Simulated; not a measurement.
**Structure search for Zn3SnN2**

All numbers below come from DFT PBE, scalar-relativistic, plane waves, PAW. Settings: cutoff 420 eV, Γ-centred meshes spaced at most about 0.3 Å⁻¹, and about 0.25 Å⁻¹ or finer for metals (2π included), Gaussian smearing. No spin polarisation.

Formation energies are uncorrected and refer to the elements' standard structures at the same level (N₂ as a molecule). The references include grey tin.

Temperature and zero-point effects are left out. Larger cells and other orderings weren't all tried, so the list isn't exhaustive.

Invented guesses were relaxed alike, and ends that match in structure were merged. ΔE counts from the first row. Coordination counts N atoms around Sn and Zn (those within 1.25 times the shortest such distance or 1.15 times the sum of covalent radii; a plus sign parts nearer from farther groups; the shortest distance is added where it is long for a bond; a slash parts the counts of unlike sites). The ends were matched against large subsets of the Crystallography Open Database and the Materials Project, so a missing match doesn't prove that a structure is unreported.

| # | reached from | type and space group | atoms | Å³/atom | coordination | ΔE (meV/atom) | gap on mesh (eV) | in databases |
| --- | --- | --- | --- | --- | --- | --- | --- | --- |
| 1 | Li2ZnCu3 type (R-3m) | R-3m (No. 166) | 6 | 29.1 | Zn 2+4 from 3.6 Å, Sn 14+2 from 4.5 Å | 0 | 0.00 | no match |
| 2 | PrGa2Co3 type (P6/mmm) | P6/mmm (No. 191) | 6 | 13.8 | Zn 4, Sn 6 from 3.3 Å | 125 | 0.00 | no match |
| 3 | random cell | P6/mmm (No. 191) | 6 | 23.2 | Zn 2/6 from 3.3 Å, Sn 2 | 590 | 0.00 | no match |
| 4 | random cell | Immm (No. 71) | 6 | 16.8 | Zn 1/2 from 2.3 Å, Sn 2 | 744 | 0.00 | no match |

The lowest: Space group R-3m (No. 166), trigonal, a = 7.753 Å, c = 10.079 Å. Zn is surrounded by 2 Sn at 2.80 Å; Sn is surrounded by 6 Zn at 2.80 Å; N is surrounded by 1 N at 1.11 Å. Its energy over the elements is +0.42 eV/atom. The separate elements lie lower, so it is unstable against them. An observed structure of this formula, if there is one, may be missing.

```cif
data_structure
_symmetry_space_group_name_H-M 'R-3m:H'
_symmetry_Int_Tables_number 166
_cell_length_a 7.7532
_cell_length_b 7.7532
_cell_length_c 10.0787
_cell_angle_alpha 90.000
_cell_angle_beta 90.000
_cell_angle_gamma 120.000
_cell_volume 524.69
loop_
_atom_site_label
_atom_site_type_symbol
_atom_site_symmetry_multiplicity
_atom_site_Wyckoff_symbol
_atom_site_fract_x
_atom_site_fract_y
_atom_site_fract_z
_atom_site_occupancy
Zn1 Zn 9 e 0.00000 0.50000 0.00000 1
Sn1 Sn 3 b 0.33333 0.66667 0.16667 1
N1 N 6 c 0.33333 0.66667 0.61176 1
```

The second: Space group P6/mmm (No. 191), hexagonal, a = 5.704 Å, c = 2.945 Å. Zn is surrounded by 4 N at 2.21 Å, 6 Zn at 2.85–2.94 Å and 4 Sn at 3.21 Å; around Sn lie 2 Sn at 2.94 Å, 12 Zn at 3.21 Å and 6 N at 3.29 Å; N is surrounded by 6 Zn at 2.21 Å, 2 N at 2.94 Å, 3 N at 3.29 Å and 3 Sn at 3.29 Å. Counting N atoms around Sn and Zn, the first has Zn 2+4 from 3.6 Å, Sn 14+2 from 4.5 Å and the second has Zn 4, Sn 6 from 3.3 Å. The first holds N–N pairs as short as in free N₂ molecules (shortest 1.11 Å); in the second the shortest N–N distance is 2.94 Å. Cells relaxed within their symmetry can be saddle points.

```cif
data_structure
_symmetry_space_group_name_H-M 'P 1'
_symmetry_Int_Tables_number 1
_cell_length_a 5.7037
_cell_length_b 5.7037
_cell_length_c 2.9448
_cell_angle_alpha 90.000
_cell_angle_beta 90.000
_cell_angle_gamma 120.000
_cell_volume 82.96
loop_
_atom_site_label
_atom_site_type_symbol
_atom_site_fract_x
_atom_site_fract_y
_atom_site_fract_z
_atom_site_occupancy
Zn1 Zn 0.50000 0.00000 0.50000 1
Zn2 Zn 0.00000 0.50000 0.50000 1
Zn3 Zn 0.50000 0.50000 0.50000 1
Sn1 Sn 0.00000 0.00000 0.00000 1
N1 N 0.33333 0.66667 0.00000 1
N2 N 0.66667 0.33333 0.00000 1
```

Some candidate types were left out of the draw beforehand, so a known form may be missing.

The lowest entry is better read as molecular nitrogen held in a Zn–Sn metal framework than as a ternary nitride. Its N–N distance of 1.11 Å is that of an intact triple bond, and no metal atom lies within bonding reach of nitrogen. The strength of that bond probably explains why this arrangement wins, while the cost relative to the elements probably comes mainly from opening the metal network to make room for the molecules.

The second entry, 125 meV/atom higher, is a real nitride, but only of zinc: Zn–N is 2.21 Å, whereas Sn–N at 3.29 Å is too long for a normal bond. This fits the electron count, since three Zn(II) already balance two nitride ions and leave tin formally neutral, so metallic behaviour is unsurprising. The much smaller volume of the second entry, 13.8 against 29.1 Å³/atom, suggests that pressure would favour it over the molecular arrangement, but not necessarily over a mixture of zinc nitride and tin.
